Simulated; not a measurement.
Computed with DFT PBE, scalar-relativistic, plane waves, PAW. The screen uses 420 eV, coarse Γ-centred meshes (up to 0.6 Å⁻¹ on the start cell), Gaussian smearing of 0.15 eV, tolerances of 0.08 eV/Å and 0.8 GPa and 16 steps at most, with the symmetry of each start kept. Magnetic atoms start with parallel moments. Energies are free energies per atom, good to about 0.1 eV/atom between metallic cells, end volumes are rough, and groups of ends are read at 0.1 Å.

Two unrelaxed guesses for ZrMn2N2:

A.

```cif
data_structure
_symmetry_space_group_name_H-M 'P4/mbm'
_symmetry_Int_Tables_number 127
_cell_length_a 6.3446
_cell_length_b 6.3446
_cell_length_c 3.2056
_cell_angle_alpha 90.000
_cell_angle_beta 90.000
_cell_angle_gamma 90.000
_cell_volume 129.04
loop_
_atom_site_label
_atom_site_type_symbol
_atom_site_symmetry_multiplicity
_atom_site_Wyckoff_symbol
_atom_site_fract_x
_atom_site_fract_y
_atom_site_fract_z
_atom_site_occupancy
Zr1 Zr 2 a 0.50000 0.50000 0.00000 1
Mn1 Mn 4 g 0.11991 0.61991 0.00000 1
N1 N 4 h 0.67283 0.17283 0.50000 1
```

B.

```cif
data_structure
_symmetry_space_group_name_H-M 'P-3m1'
_symmetry_Int_Tables_number 164
_cell_length_a 3.5463
_cell_length_b 3.5463
_cell_length_c 6.0036
_cell_angle_alpha 90.000
_cell_angle_beta 90.000
_cell_angle_gamma 120.000
_cell_volume 65.39
loop_
_atom_site_label
_atom_site_type_symbol
_atom_site_symmetry_multiplicity
_atom_site_Wyckoff_symbol
_atom_site_fract_x
_atom_site_fract_y
_atom_site_fract_z
_atom_site_occupancy
Zr1 Zr 1 a 0.00000 0.00000 0.00000 1
Mn1 Mn 2 d 0.33333 0.66667 0.63180 1
N1 N 2 d 0.33333 0.66667 0.26060 1
```

Question: Does the order of the two change on relaxation?

Answer: As given, B is lower by 1.16 eV/atom. Relaxed, B is lower by 1.02 eV/atom, so the order holds. A goes from P4/mbm at 12.9 Å³/atom to P4/mbm at 13.4 Å³/atom and gains 0.50 eV/atom. B goes from P-3m1 at 13.1 Å³/atom to P-3m1 at 10.7 Å³/atom and gains 0.36 eV/atom. The closest pair in A goes from Mn–Mn at 2.15 Å to Mn–N at 1.74 Å. The closest pair in B goes from Mn–N at 2.15 Å to Mn–N at 1.95 Å. At the end: counting N atoms around Mn and Zr (those within 1.25 times the shortest such distance or 1.15 times the sum of covalent radii, 1.27 where that leaves under three), A has Zr 8, Mn 2 and B has Zr 6, Mn 3.

Other magnetic orders may lie lower.

Cost: of two of the runs behind this (PBE cell relaxation; inputs of 5 to 10 atoms), the shorter needed 91 s of wall time and the longer 11 min, on one thread of Arm Neoverse N1. Launch command: `dft run input.yaml --threads 1 --pin off --max-ram 2560MiB --backend cpu --events-out ev --progress --plain --runs-dir out`. The hosts were shared, and the program was a development build.
